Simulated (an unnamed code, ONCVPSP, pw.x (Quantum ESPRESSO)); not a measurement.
# Equation-of-state test of one ONCV potential (molybdenum (Mo))

ONCVPSP 4.0.1.1 (patched build) input, shortened (lines: element, Z, core and valence counts, functional; n l f; lmax; l rc ep ncon nbas qcut; lloc lpopt rc5 dvloc0; l nproj debl; icmod fcfact rcfact), PBE, scalar-relativistic:

```
  Mo 42.00    6    3        4      upf
    1    0    2.00
    2    0    2.00
    2    1    6.00
    3    0    2.00
    3    1    6.00
    3    2   10.00
    4    0    2.00
    4    1    6.00
    4    2    3.00
    2
    0    1.65    0.00    4    9    8.70
    1    1.95    0.00    4    8    7.80
    2    1.95    0.00    4    7    7.00
    4    3    1.40    0.00
    0    2    2.70
    1    2    3.80
    2    2    3.40
    0    0.00    0.00
```

In the s channel the program set the typed energies aside and used -3.539, 0.050 Ha. In the p channel the program set the typed energies aside and used -2.573, 0.050 Ha.

Crystal test: fcc Mo in pw.x 7.5, no spin, 14³ k-points, Fermi–Dirac smearing 0.01 Ry, cutoffs 65/260 Ry. The lattice is a test structure that the element need not adopt, and mesh and smearing are coarse.

pw.x input:

```
&control
  calculation='scf', prefix='x', pseudo_dir='./', outdir='./tmp', tstress=.true., disk_io='none'
/
&system
  ibrav=0, nat=1, ntyp=1, ecutwfc=65, ecutrho=260, nbnd=15,
  occupations='smearing', smearing='fd', degauss=0.01
/
&electrons
  conv_thr=1e-09, mixing_beta=0.4, electron_maxstep=70
/
ATOMIC_SPECIES
Mo 1.0 Mo.UPF
CELL_PARAMETERS angstrom
  0.00000000 2.00112437 2.00112437
  2.00112437 0.00000000 2.00112437
  2.00112437 2.00112437 0.00000000
ATOMIC_POSITIONS crystal
Mo 0.0000 0.0000 0.0000
K_POINTS automatic
14 14 14 0 0 0
```

```bash
pw.x < Mo.scf.in > Mo.scf.out
```

**Question.** How does the run end?

**Answer.** It converges; the pressure is 0.78 GPa against 0.44 GPa from all-electron LAPW.  The log shows:

```
     scf convergence threshold =      1.0E-09
     Exchange-correlation= PBE
     number of k points=   104  Fermi-Dirac smearing, width (Ry)=  0.0100
     iteration #  1     ecut=    65.00 Ry     beta= 0.40
     total energy              =    -136.83674577 Ry
     estimated scf accuracy    <       6.23518566 Ry
     iteration #  2     ecut=    65.00 Ry     beta= 0.40
     total energy              =    -136.90624324 Ry
     estimated scf accuracy    <       0.67945865 Ry
     iteration #  3     ecut=    65.00 Ry     beta= 0.40
     total energy              =    -137.08026382 Ry
     estimated scf accuracy    <       0.01813088 Ry
     iteration #  4     ecut=    65.00 Ry     beta= 0.40
     total energy              =    -137.08569907 Ry
     estimated scf accuracy    <       0.00219843 Ry
     [... 2 iterations left out ...]
     iteration #  7     ecut=    65.00 Ry     beta= 0.40
     total energy              =    -137.08583591 Ry
     estimated scf accuracy    <       0.00000097 Ry
     iteration #  8     ecut=    65.00 Ry     beta= 0.40
     total energy              =    -137.08583614 Ry
     estimated scf accuracy    <       0.00000001 Ry
     iteration #  9     ecut=    65.00 Ry     beta= 0.40
     total energy              =    -137.08583615 Ry
     estimated scf accuracy    <          1.4E-09 Ry
     iteration # 10     ecut=    65.00 Ry     beta= 0.40
     the Fermi energy is    20.2686 ev
!    total energy              =    -137.08583615 Ry
     estimated scf accuracy    <          1.9E-11 Ry
     smearing contrib. (-TS)   =      -0.00581336 Ry
     The total energy is F=E-TS. E is the sum of the following terms:
     one-electron contribution =     -21.21728243 Ry
     hartree contribution      =      18.70648675 Ry
     xc contribution           =     -15.75200265 Ry
     ewald contribution        =    -118.81722445 Ry
     convergence has been achieved in  10 iterations
          total   stress  (Ry/bohr**3)                   (kbar)     P=        7.84
     Message from routine punch:
     Nothing written, as per user request (disk_io='none')
```

Time and hardware: one of the runs behind this, made with ONCVPSP, needed 5 s of wall time on one thread of Arm Neoverse N1. The command was `oncvpsp.x < Mo.dat > Mo.out`. The host was shared, so the time is rough.
